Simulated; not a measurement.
Two free-standing sheets computed with an electronic-structure code: CdF2 (2H monolayer, relaxed with r2SCAN, a = 3.284 Å); ZnF2 (1T monolayer, relaxed with r2SCAN, a = 3.117 Å). Levels count from the vacuum; they are Kohn-Sham or hybrid levels of free sheets, without interface dipoles, strain from stacking or quasiparticle shifts. The cells were built from prototypes, so some may not be known phases; spin polarisation is off.

```csv
level,CdF2 valence top (eV),CdF2 conduction bottom (eV),ZnF2 valence top (eV),ZnF2 conduction bottom (eV)
PBE,-9.67,-6.58,-8.87,-4.21
r2SCAN,-10.17,-6.52,-9.32,-3.91
HSE06,-11.25,-6.20,-10.71,-3.54
PBE0,-11.67,-5.85,-11.12,-3.19
```

**Question.** Work out the band offsets of the pair with HSE06.

**Answer.** Valence offset: -10.71 − (-11.25) = 0.54 eV, with ZnF2 on top. Conduction offset: |-6.20 − (-3.54)| = 2.66 eV, with CdF2 lower.

**Question.** Which type of alignment is that, and where do carriers collect?

**Answer.** Type II: holes collect in ZnF2 and electrons in CdF2, across an interlayer gap of -6.20 − (-10.71) = 4.51 eV. All levels in the table give this type.

**Question.** What is the lattice mismatch?

**Answer.** (3.117 − 3.284)/3.284 = -5.1 %, so a stack forms a moiré pattern or strains both layers.

**Question.** Do the edges of CdF2 straddle the water redox levels at pH 0, −4.44 and −5.67 eV?

**Answer.** The conduction bottom, -6.20 eV, lies 1.76 eV below H⁺/H₂, and the valence top, -11.25 eV, 5.58 eV below O₂/H₂O: no.

The runs are scalar-relativistic, without spin-orbit coupling.

Where an edge lies off the special points, it is a point of the mesh or the k point where a search put PBE's edge or least direct gap, reused for the other functionals, whose own edges may lie a little apart; PBE's own value is read along its path and can be a few hundredths of an eV high.

The meshes of the hybrids are coarse, so their gaps aren't converged to the digits shown.

For some runs the program warns that the potential is rough where the density is thin, which bears on empty states near the vacuum.

Time and hardware: 12 timed runs behind this (inputs of 3 atoms) took 3.4 to 39 s of wall time each (median 14 s), on 2 threads of AMD EPYC 7R13 (Zen 3), plus one NVIDIA H100 GPU for 8 of the runs. Among them: PBE band structure (2 runs), 3.4 to 6.8 s each on 2 threads; r2SCAN single point (2 runs), 7.5 to 13 s each on 2 threads; PBE relaxation (2 runs), 15 to 32 s each on one NVIDIA H100 GPU, with 2 threads; PBE0 single point (2 runs), 19 to 39 s each on one NVIDIA H100 GPU, with 2 threads. This isn't a like-for-like benchmark. The hosts were shared, and the program was a development build.
